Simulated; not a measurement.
The calculation used DFT PBE, scalar-relativistic, plane waves, PAW. Settings: cutoff 420 eV, Γ-centred meshes spaced at most about 0.3 Å⁻¹, and about 0.25 Å⁻¹ or finer for metals (2π included), Gaussian smearing. No spin polarisation.

All energies are static (0 K, no zero-point motion).

Compare these two cells of Li₃ZrN, each relaxed at this level.

A.

Space group P6/mmm (No. 191). a = 4.439 Å, b = 4.439 Å, c = 4.245 Å, α = 90.00°, β = 90.00°, γ = 120.00°
| atom | site | symmetry | x | y | z |
| --- | --- | --- | --- | --- | --- |
| Li | 3g | mmm | 0.5000 | 0.0000 | 0.5000 |
| Zr | 1a | 6/mmm | 0.0000 | 0.0000 | 0.0000 |
| N | 1b | 6/mmm | 0.0000 | 0.0000 | 0.5000 |

B.

Space group Cm (No. 8). a = 10.966 Å, b = 3.809 Å, c = 7.113 Å, α = 90.00°, β = 93.44°, γ = 90.00°
```tsv
atom	site	symmetry	x	y	z
Li	2a	m	0.3851	0.0000	0.0170
Li	2a	m	0.3818	0.0000	0.5002
Li	2a	m	0.0385	0.0000	0.9860
Li	2a	m	0.1755	0.0000	0.5020
Li	2a	m	0.4766	0.5000	0.6632
Li	2a	m	0.4608	0.5000	0.2860
Zr	2a	m	0.2313	0.5000	0.7801
Zr	2a	m	0.2155	0.5000	0.2319
N	2a	m	0.3031	0.5000	0.5043
N	2a	m	0.3415	0.5000	0.0291
```

Question: Which is lower in energy, and by how much?

Answer: B is lower, by 239 meV/atom. A has space group P6/mmm (No. 191), 14.5 Å³/atom and no gap on its mesh; B has space group Cm (No. 8), 14.8 Å³/atom and no gap. Counting Li or Zr atoms around N (for each partner element, those within 1.25 times its shortest distance or 1.15 times the sum of covalent radii, where it is the nearest in units of that sum or under 1.3; a plus sign parts groups by distance over the sum of covalent radii; a slash parts the counts of unlike sites), A has N 2+6 and B has N 2+4/2+6. Origin: A, invented; B, invented, then shaken at random and relaxed again. Shaken at random and relaxed again, A falls into a cell with space group Amm2 (No. 38), 263 meV/atom lower and the lowest form computed, so it is a saddle point or a shallow minimum.

Cells without such a test can be saddle points. Some candidate types were left out of the draw beforehand, so a known form may be missing.
